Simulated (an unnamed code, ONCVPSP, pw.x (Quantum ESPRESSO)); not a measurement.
## What a changed setting does to a pw.x run (sc W)

Potential: optimised norm-conserving Vanderbilt (ONCV), ONCVPSP 4.0.1.1 (patched build), PBE; core [Kr] 4d10 4f14, reference 5s2 5p6 5d4 6s2; waves: 5s+6s: rc 1.95 bohr, ncon 3, nbas 6, qcut 7.5 1/bohr, 3 projectors, debl 1.2 Ha; 5p: rc 1.55 bohr, ncon 4, nbas 8, qcut 8.2 1/bohr, 1 projector; 5d: rc 2.50 bohr, ncon 4, nbas 9, qcut 5.1 1/bohr, 1 projector; local part: polynomial inside 1.30 bohr (lpopt 3, dvloc0 1 Ha); core correction: none.

The reference run (k-mesh 12³, cutoffs 70/280 Ry, Fermi–Dirac 0.01 Ry, mixing_beta 0.4, conv_thr 1e-9, no spin) gives -4.72 GPa at 18.539 Å³/atom, where all-electron LAPW gives -2.09 GPa. This run, with its own iteration cap, changes ecutrho/ecutwfc to 1.2, a wrong or extreme entry chosen on purpose.

```
&control
  calculation='scf', prefix='x', pseudo_dir='./', outdir='./tmp', tstress=.true., disk_io='none'
/
&system
  ibrav=0, nat=1, ntyp=1, ecutwfc=70, ecutrho=84, nbnd=15,
  occupations='smearing', smearing='fd', degauss=0.01
/
&electrons
  conv_thr=1e-09, mixing_beta=0.4, electron_maxstep=70
/
ATOMIC_SPECIES
W 1.0 W.UPF
CELL_PARAMETERS angstrom
  2.64664343 0.00000000 0.00000000
  0.00000000 2.64664343 0.00000000
  0.00000000 0.00000000 2.64664343
ATOMIC_POSITIONS crystal
W 0.0000 0.0000 0.0000
K_POINTS automatic
12 12 12 0 0 0
```

```bash
pw.x < W.scf.in > W.scf.out
```

Q: How does the run end?

A: It converges in 7 iterations; the free energy moves by -8.3 meV/atom and the pressure by +0.56 GPa. Below 4 the density is truncated and F is no longer variational, so a small shift in one case is no licence.

```
Message from routine set_cutoff:
     ecutrho < 4*ecutwfc, are you sure?
     Message from routine setup:
     using ibrav=0 with symmetry is DISCOURAGED, use correct ibrav instead
     lattice parameter (alat)  =       5.0014  a.u.
     unit-cell volume          =     125.1074 (a.u.)^3
     number of electrons       =        14.00
     number of Kohn-Sham states=           15
     kinetic-energy cutoff     =      70.0000  Ry
     charge density cutoff     =      84.0000  Ry
     scf convergence threshold =      1.0E-09
     Exchange-correlation= PBE
     number of k points=    84  Fermi-Dirac smearing, width (Ry)=  0.0100
     Message from routine gk_sort:
     unexpected exit from do-loop
     Message from routine gk_sort:
     unexpected exit from do-loop
     Message from routine gk_sort:
     unexpected exit from do-loop
     [... 1 repeated lines left out ...]
     unexpected exit from do-loop
     [... 1 repeated lines left out ...]
     unexpected exit from do-loop
     [... 1 repeated lines left out ...]
     unexpected exit from do-loop
     [... 1 repeated lines left out ...]
     unexpected exit from do-loop
     [... 1 repeated lines left out ...]
     unexpected exit from do-loop
     [... 1 repeated lines left out ...]
     unexpected exit from do-loop
     [... 1 repeated lines left out ...]
     unexpected exit from do-loop
     [... 1 repeated lines left out ...]
     unexpected exit from do-loop
     [... 1 repeated lines left out ...]
     unexpected exit from do-loop
     [... 1 repeated lines left out ...]
     unexpected exit from do-loop
     [... 1 repeated lines left out ...]
     unexpected exit from do-loop
     [... 1 repeated lines left out ...]
     unexpected exit from do-loop
     [... 1 repeated lines left out ...]
     unexpected exit from do-loop
     [... 1 repeated lines left out ...]
     unexpected exit from do-loop
     [... 1 repeated lines left out ...]
     unexpected exit from do-loop
     [... 1 repeated lines left out ...]
     unexpected exit from do-loop
     [... 1 repeated lines left out ...]
     unexpected exit from do-loop
     iteration #  1     ecut=    70.00 Ry     beta= 0.40
     total energy              =    -136.44972844 Ry
     estimated scf accuracy    <       0.02145889 Ry
     iteration #  2     ecut=    70.00 Ry     beta= 0.40
     total energy              =    -136.45011426 Ry
     estimated scf accuracy    <       0.00501434 Ry
     iteration #  3     ecut=    70.00 Ry     beta= 0.40
     total energy              =    -136.45040748 Ry
     estimated scf accuracy    <       0.00041037 Ry
     iteration #  4     ecut=    70.00 Ry     beta= 0.40
     total energy              =    -136.45041929 Ry
     estimated scf accuracy    <       0.00000205 Ry
     iteration #  5     ecut=    70.00 Ry     beta= 0.40
     total energy              =    -136.45041939 Ry
     estimated scf accuracy    <       0.00000028 Ry
     iteration #  6     ecut=    70.00 Ry     beta= 0.40
     total energy              =    -136.45041918 Ry
     estimated scf accuracy    <       0.00000005 Ry
     iteration #  7     ecut=    70.00 Ry     beta= 0.40
     the Fermi energy is    18.6912 ev
!    total energy              =    -136.45041923 Ry
     estimated scf accuracy    <          8.7E-10 Ry
     smearing contrib. (-TS)   =      -0.00274512 Ry
     The total energy is F=E-TS. E is the sum of the following terms:
     one-electron contribution =     -30.21916666 Ry
     hartree contribution      =      20.12216559 Ry
     xc contribution           =     -15.16043962 Ry
     ewald contribution        =    -111.19023341 Ry
     convergence has been achieved in   7 iterations
          total   stress  (Ry/bohr**3)                   (kbar)     P=      -41.58
     Message from routine punch:
     Nothing written, as per user request (disk_io='none')
```

The run took about 8.2 s on one core of a shared host (Neoverse-N1, 64 threads, 124 GiB, load 54).

The version of Quantum ESPRESSO was 7.5.
